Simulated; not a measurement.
Method: DFT PBE, scalar-relativistic, plane waves, PAW. Cutoff 420 eV, Γ-centred meshes of about 0.25 Å⁻¹ or finer for metals and 0.3 Å⁻¹ for insulators (2π included), Gaussian smearing. No spin polarisation.

Structures of Hf₂Br, relaxed with PBE:

A.

```cif
data_structure
_symmetry_space_group_name_H-M 'P-3m1'
_symmetry_Int_Tables_number 164
_cell_length_a 3.3580
_cell_length_b 3.3580
_cell_length_c 15.8335
_cell_angle_alpha 90.000
_cell_angle_beta 90.000
_cell_angle_gamma 120.000
_cell_volume 154.62
loop_
_atom_site_label
_atom_site_type_symbol
_atom_site_symmetry_multiplicity
_atom_site_Wyckoff_symbol
_atom_site_fract_x
_atom_site_fract_y
_atom_site_fract_z
_atom_site_occupancy
Hf1 Hf 2 c 0.00000 0.00000 0.23433 1
Hf2 Hf 2 d 0.33333 0.66667 0.08384 1
Br1 Br 2 d 0.66667 0.33333 0.35786 1
```

B.

```cif
data_structure
_symmetry_space_group_name_H-M 'P6_3/mmc'
_symmetry_Int_Tables_number 194
_cell_length_a 3.3709
_cell_length_b 3.3709
_cell_length_c 13.6205
_cell_angle_alpha 90.000
_cell_angle_beta 90.000
_cell_angle_gamma 120.000
_cell_volume 134.04
loop_
_atom_site_label
_atom_site_type_symbol
_atom_site_symmetry_multiplicity
_atom_site_Wyckoff_symbol
_atom_site_fract_x
_atom_site_fract_y
_atom_site_fract_z
_atom_site_occupancy
Hf1 Hf 4 f 0.33333 0.66667 0.41783 1
Br1 Br 2 b 0.00000 0.00000 0.25000 1
```

C.

```cif
data_structure
_symmetry_space_group_name_H-M 'P-3m1'
_symmetry_Int_Tables_number 164
_cell_length_a 3.3439
_cell_length_b 3.3439
_cell_length_c 15.7819
_cell_angle_alpha 90.000
_cell_angle_beta 90.000
_cell_angle_gamma 120.000
_cell_volume 152.83
loop_
_atom_site_label
_atom_site_type_symbol
_atom_site_symmetry_multiplicity
_atom_site_Wyckoff_symbol
_atom_site_fract_x
_atom_site_fract_y
_atom_site_fract_z
_atom_site_occupancy
Hf1 Hf 2 d 0.66667 0.33333 0.23407 1
Hf2 Hf 2 d 0.33333 0.66667 0.08124 1
Br1 Br 2 d 0.33333 0.66667 0.35920 1
```

With PBE the energies per atom relative to A are: B +297 meV, C +27 meV.

Task: Does r2SCAN, as single points on these cells at 500 eV, keep the order?

Result: The order stays A < C < B.

```
cell     group  coarse PBE screen (meV/atom, to 10)  PBE, fine mesh (meV/atom)  r2SCAN at the PBE cell (meV/atom)  r2SCAN pressure (GPa)  gap PBE (eV)  gap r2SCAN (eV)
   A     P-3m1                                    0                          0                                  0                   -0.9          0.00             0.00
   B  P6_3/mmc                                  280                        297                                325                   -1.4          0.00             0.00
   C     P-3m1                                   30                         27                                 38                   -0.9          0.00             0.00
```

Energies count from A, gaps are read on the mesh, and pressure is positive in compression.

The k mesh leaves some 4 meV/atom of noise in the energy of each metallic cell. No dispersion correction is applied, so the spacing and binding between layers, chains or molecules are poorly described (P-3m1 at 25.8 Å³/atom, P-3m1 at 25.5 Å³/atom), and this can change margins and order among such cells. Spin–orbit coupling, which can matter for Hf, is left out. Cells relaxed within their symmetry can be saddle points.

Wall time of the runs, where recorded: r2SCAN single point (3 runs, 6 atoms), 74 to 83 s each on one thread; PBE cell relaxation (3 runs, 6 atoms), 4.4 to 6.6 min each on one thread; PBE phonon run, 31 min on 3 threads. They ran on Intel Xeon at 2.5 GHz (Skylake/Cascade Lake). Launch command of the longest: `dft run input.yaml --threads 3 --pin off --max-ram 7680MiB --backend cpu --events-out ev --progress --plain --runs-dir out`. This isn't a like-for-like benchmark. The hosts were shared, and the program was a development build.
